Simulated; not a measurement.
**Charge transition levels of N started on an O site in α-quartz SiO2**

Supercell of 72 atoms (a = 9.902 Å, b = 9.902 Å, c = 10.886 Å, α = 90.00°, β = 90.00°, γ = 120.00°), the single k point (¼, ¼, ¼) without its symmetry partners, the program with PAW and plane waves, without spin–orbit coupling. Each charge state was relaxed with PBEsol; other functionals are single points on PBEsol atoms unless said otherwise; where several starts ran, each row takes the lowest. The valence top and gap of the host come from its small cell on a dense mesh, with the band extrema sought between the mesh points, lined up by the mean potential. Energies hold the monopole and alignment terms (assumed dielectric constant 4.5) and put the Fermi level at the host's valence top.

PBEsol (host gap 5.72 eV):

| charge | energy less that of q = 0 (eV) | moment (μB) | nearest atoms to the placed atom or the middle of the vacant sites (Å) |
| --- | --- | --- | --- |
| 0 | 0.000 | 1.0 | Si 1.71, Si 1.71, O 2.68, O 2.68 |
| −1 | 2.331 | 0 (no spin) | Si 1.62, Si 1.62, O 2.71, O 2.72 |

(1) Where do the PBEsol transition levels lie? A level (q/q′) is [E(q′) − E(q)]/(q − q′).

HSE06 (atoms relaxed with HSE06) (host gap 7.67 eV):

| charge | energy less that of q = 0 (eV) | moment (μB) | nearest atoms to the placed atom or the middle of the vacant sites (Å) |
| --- | --- | --- | --- |
| 0 | 0.000 | 1.0 | Si 1.70, Si 1.71, O 2.67, O 2.67 |
| −1 | 3.740 | 0 (no spin) | Si 1.61, Si 1.61, O 2.70, O 2.71 |

(2) Where do the HSE06 (atoms relaxed with HSE06) transition levels lie? A level (q/q′) is [E(q′) − E(q)]/(q − q′).

Semilocal functionals tend to spread a hole or an electron that a hybrid traps.

Answers

(1) Among the charges computed, from the valence top: (0/−1) at 2.33 eV.

(2) Among the charges computed, from the valence top: (0/−1) at 3.74 eV.

Nitrogen replacing oxygen acts as a deep acceptor: of the two charges computed, the neutral one is favoured below the (0/−1) level and the negative one above it. The level lies near mid-gap with HSE06 and somewhat lower in the gap with PBEsol, too far from the valence top in either case to supply free holes thermally. Nitrogen has one valence electron fewer than oxygen, so the neutral bridge between two silicon atoms keeps an unpaired electron, probably mostly in a nonbonding N 2p orbital. The added electron fills this orbital and makes the centre isoelectronic with bridging oxygen, for which a closed shell is expected. Both Si–N bonds then shorten, from 1.71 to 1.62 Å with PBEsol and almost identically with HSE06, which suggests stronger Si–N electrostatic attraction and more lone-pair donation towards silicon. The higher HSE06 level probably reflects, in part, a deeper host valence top. These relative energies don't show how readily nitrogen enters the oxygen site.

Wall times, where recorded: PBEsol relaxation (2 runs, 72 atoms), 3.4 to 4.4 s each on one NVIDIA GB200 GPU, with 8 threads; PBEsol single point (4 runs, 2 to 72 atoms), 2.1 to 27 s each on 7 to 8 threads, plus one NVIDIA GB300 GPU for 2 of the runs; HSE06 single point (3 runs, 2 to 9 atoms), 3.9 s to 23 min each on 2 to 8 threads, plus one NVIDIA GB300 GPU for one of the runs; HSE06 relaxation (4 runs, 72 atoms), 21 s to 4.6 min each on 7 to 8 threads, plus one NVIDIA GB200 or GB300 GPU for 3 of the runs. They ran on 2 to 8 threads of Arm Neoverse V2 (where recorded), plus one NVIDIA GB200 or GB300 GPU for 8 of the runs. This isn't a like-for-like benchmark. Some machines were shared with other jobs. The program was a development build.
